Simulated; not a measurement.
An input (plane waves, PAW) for ThCr2Si2-type LuNi₂Si₂ that has something wrong with it:

```yaml
crystal:
  lattice:
    - [-1.9585842774, 1.9585842774, 4.7542069621]
    - [1.9585842774, -1.9585842774, 4.7542069621]
    - [1.9585842774, 1.9585842774, -4.7542069621]
  atoms:
    - { symbol: Lu, position: [0.0, 0.0, 0.0] }
    - { symbol: Ni, position: [0.75, 0.25, 0.5], spin: 0.8 }
    - { symbol: Ni, position: [0.25, 0.75, 0.5], spin: 0.8 }
    - { symbol: Si, position: [0.3750920658, 0.3750920658, 0.0] }
    - { symbol: Si, position: [0.6249079342, 0.6249079342, 0.0] }
basis:
  ecutwfc: 420
  ecutrho_ratio: 4
kpoints:
  mp_grid: { grid: [0, 10, 10] }
hamiltonian:
  xc: pbe
scf:
  occupations: { method: gaussian, width: 0.05 }
  max_iter: 60
output:
  forces: true
  stress: true
magnetization:
  spin_polarized: true
```

Launched as:
```sh
dft run input.yaml --threads 4 --pin off --max-ram 8192MiB --backend cpu --events-out ev --progress --plain --runs-dir out
```

Q: What is wrong with it?

A: A k-mesh with a zero. Against the sound input: kpoints.mp_grid.grid: [10, 10, 10] → [0, 10, 10] (the cap on iterations is only a precaution).

What the program printed:

```
Error: invalid value for `kpoints.mp_grid.grid`: each dimension must be in 1..=255
```

The input was refused before any iteration. It ran for 0.07 s on 4 threads of Arm Neoverse V1 (shared host), peak memory 0.084 GiB. The run before the change (PBE, 420 eV, 10×10×10 mesh) gave:

| run | P (GPa) | gap on the mesh (eV) | cell moment (μB) | largest force component (eV/Å) |
| --- | --- | --- | --- | --- |
| sound | 0.0 | metal | 0.00 | 0.003 |

The two runs also differ in their start: the sound one had the moments 0.00, 0.05, 0.05, 0.00, 0.00 μB typed, and went on from the state of an earlier run.

The start was a prototype's sites filled with these elements; the Crystallography Open Database holds the compound in this structure.
